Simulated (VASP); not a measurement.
A run of VASP 6.6.1 is set up as follows.

Contents of INCAR:

```
ALGO = Normal
EDIFF = 1E-7
EDIFFG = -0.005
ENCUT = 520
IBRION = 2
ISIF = 2
ISMEAR = 0
ISYM = 0
LASPH = True
LCHARG = False
LMIXTAU = True
LREAL = False
LWAVE = False
METAGGA = R2SCAN
NELM = 80
NSW = 90
PREC = Accurate
SIGMA = 0.02
```

File KPOINTS:

```
k-points
0
Gamma
  1 1 1
```

File POSCAR:

```
N
1.0
   10.0000000000      0.0000000000      0.0000000000
    0.0000000000     10.5000000000      0.0000000000
    0.0000000000      0.0000000000     11.0000000000
N
2
Direct
    0.5000000000      0.5000000000      0.4500000000
    0.5000000000      0.5000000000      0.5500000000
```

Potentials or basis: VASP PAW PBE potentials, release 64 (N).

Command:

```bash
$ cat potpaw_PBE.64/N/POTCAR > POTCAR
$ mpirun -np 1 vasp_std > vasp.out
```

Estimate the energy gained by relaxing.

1.9 meV/atom.

Estimate the gap between the frontier levels.

8.91 eV.

Step by step:
```
step  energy change (eV)  largest force (eV/Å)  pressure (GPa)
   1              0.0000                1.1110            0.04
   2              0.6275               11.0417           -0.62
   3             -0.0037                0.0357           -0.01
   4             -0.0037                0.0011           -0.01
```

Caveat: the standard files for N, O and F lose accuracy on very short bonds; the PAW data sets were made with another functional, which shifts forces and pressure a little. r2SCAN opens gaps a little over a GGA but as a rule still falls short of measured ones.

Timing: the r2SCAN relaxation behind this (2 atoms in its input) took 29 min of wall time on one MPI rank of Intel Xeon Platinum 8259CL (Skylake/Cascade Lake). The host was shared with other jobs.
